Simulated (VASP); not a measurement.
Write the native input for VASP 6.6.1 that does the following.

```yaml
Task: relaxation of cell and atoms
Functional: PBE
Potentials_or_basis: VASP PAW PBE potentials, release 64 (Zn, Sn_d, N)
Cutoff: 520 eV
k_mesh: 4 × 7 × 3
Occupations: gaussian, width 0.15 eV
Spin: no spin polarisation
Further_INCAR_settings: PREC = Normal; LREAL = Auto; ALGO = Fast; EDIFF = 1e-05; ISYM = 0; IBRION = 2; EDIFFG = -0.03; NSW = 110; ISIF = 3
```

The structure of Zn2SnN2 lies in POSCAR:

```
Zn2SnN2
1.0
    6.3930941600      0.0162178900      0.0388618200
    1.6010849700      2.9677827000     -0.0333362100
    1.5618339800      0.0161782600      7.9046070900
Zn Sn N
4 2 4
Direct
    0.3812930500      0.7764349600      0.3093239300
    0.8632946000      0.8191485700      0.3183308600
    0.1607826900      0.4389449300      0.5872732400
    0.6391395100      0.4133402100      0.6124003000
    0.4654749800      0.8354662900      0.9230898800
    0.9769689900      0.8474082700      0.9274038000
    0.2158884600      0.4234338900      0.3702603900
    0.7400281100      0.3858137500      0.3799364700
    0.3359544200      0.4652498100      0.7760282700
    0.8315157000      0.5135681400      0.7739599700
```

The cell was built by a generator and needn't be a form met in nature.

One way to write it, as run:

INCAR

```
SYSTEM = Zn2SnN2
PREC     = Normal         ! precision mode
ENCUT    = 520            ! plane-wave cutoff, eV
EDIFF    = 1E-5           ! SCF threshold, eV
ISMEAR   = 0              ! smearing method
SIGMA    = 0.15           ! smearing width, eV
LREAL    = Auto         
LASPH    = .True.         ! aspherical terms in the spheres
NELM     = 80             ! most SCF steps
ALGO     = Fast           ! electronic algorithm
ISIF     = 3              ! what is computed and relaxed
LWAVE    = .False.        ! write WAVECAR
LCHARG   = .False.        ! write CHGCAR
GGA      = PE             ! functional
IBRION   = 2              ! ionic algorithm
NSW      = 110            ! ionic steps
EDIFFG   = -0.03          ! ionic threshold
ISYM     = 0            
KPAR     = 4
```

KPOINTS

```
regular mesh
0
Gamma
  4 7 3
  0 0 0
```

Potentials or basis: VASP PAW PBE potentials, release 64 (Zn, Sn_d, N).

Command:

```console
$ cat potpaw_PBE.64/Zn/POTCAR potpaw_PBE.64/Sn_d/POTCAR potpaw_PBE.64/N/POTCAR > POTCAR
$ mpirun -np 4 vasp_std > vasp.out
```

It gave:

The relaxed volume is 15.67 Å³/atom, the relaxed cell is a = 6.488 Å, b = 3.429 Å, c = 8.151 Å, α = 83.85°, β = 78.42°, γ = 61.89° and the space group after relaxing (to 0.05 Å) is Cm (No. 8). The energy gained by relaxing is 111.7 meV/atom and the ionic steps are 22. The pressure after relaxing is 0.1 GPa, the largest force after relaxing is 0.027 eV/Å and the band gap on the k mesh is none (metal or under the smearing width).

Run time: 8.5 min on 4 MPI ranks on Intel(R) Xeon(R) Platinum 8488C (Sapphire Rapids) (shared host), peak memory 0.35 GiB a rank.
